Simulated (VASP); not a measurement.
# CoSi: relaxation of the atoms

CoSi, P1 (no. 1), 8 atoms in the cell. PBEsol, DFT+U; PAW potentials Co, Si (PBE set).

What the run is for: geometry.

## Input

INCAR:
```
SYSTEM = CoSi
GGA      = PS             ! functional
ISPIN    = 2              ! spin polarisation
MAGMOM   = 2 -2 2 -2 0 0 0 0 ! initial moments
LORBIT   = 11             ! projections on sites
LDAU     = .TRUE.         ! DFT+U
LDAUTYPE = 2            
LDAUL    = 2 -1           ! shell
LDAUU    = 4 0            ! U, eV
LDAUJ    = 0 0          
ISMEAR   = 0              ! smearing method
SIGMA    = 0.03           ! smearing width, eV
LWAVE    = .FALSE.        ! write WAVECAR
LCHARG   = .FALSE.        ! write CHGCAR
ISIF     = 2              ! what is computed and relaxed
NSW      = 120            ! ionic steps
PREC     = Accurate       ! precision mode
LASPH    = .TRUE.         ! aspherical terms in the spheres
LREAL    = .FALSE.        ! projectors in reciprocal space
ALGO     = Normal         ! electronic algorithm
EDIFF    = 1E-7           ! SCF threshold, eV
NELM     = 200            ! most SCF steps
GGA_COMPAT= .FALSE.      
IBRION   = 2              ! ionic algorithm
EDIFFG   = -0.002         ! ionic threshold
NELMIN   = 4            
ENCUT    = 540            ! plane-wave cutoff, eV
EFERMI   = MIDGAP       
LMAXMIX  = 4              ! l up to which the mixer works
KPAR     = 2             
```

KPOINTS:
```
Automatic mesh
0
Gamma
  5 5 5
  0 0 0
```

POSCAR:
```
CoSi
1.0
    4.4380000000      0.0000000000      0.0000000000
    0.0000000000      4.4380000000      0.0000000000
    0.0000000000      0.0000000000      4.4380000000
Co Si
4 4
Direct
    0.8556880000      0.6343650000      0.3570250000
    0.6573600000      0.3604270000      0.8587620000
    0.3423650000      0.8909480000      0.6327320000
    0.1462770000      0.1504610000      0.1313290000
    0.1709160000      0.3447530000      0.6639600000
    0.3149720000      0.6435540000      0.1402480000
    0.6828020000      0.1622770000      0.3068500000
    0.8440610000      0.8275040000      0.8299800000
```

Commands:
```
cat potpaw_PBE.64/Co/POTCAR potpaw_PBE.64/Si/POTCAR > POTCAR
mpirun -np 2 vasp_std > vasp.out
```

## Result

- Ionic steps: 13
- SCF steps in all: 164

Ionic steps:

| Step | Energy (eV) | Largest force (eV/A) | SCF steps |
|---|---|---|---|
| 1 | -45.08937 | 2.2984 | 26 |
| 2 | -45.54047 | 0.7146 | 21 |
| 3 | -45.57510 | 0.5521 | 17 |
| 4 | -45.61159 | 0.2102 | 16 |
| 5 | -45.61478 | 0.1550 | 15 |
| 6 | -45.61870 | 0.0804 | 15 |
| 7 | -45.61991 | 0.0482 | 15 |
| 8 | -45.62031 | 0.0229 | 11 |
| 9 | -45.62035 | 0.0154 | 7 |
| 10 | -45.62038 | 0.0049 | 8 |
| 11 | -45.62039 | 0.0046 | 4 |
| 12 | -45.62039 | 0.0046 | 4 |
| 13 | -45.62039 | 0.0013 | 5 |

Limits: The moments start antiparallel; another order may lie lower.

VASP 6.6.1 took 1266 s on 2 cores (AMD EPYC 9R45 (Zen 5)), a shared host.
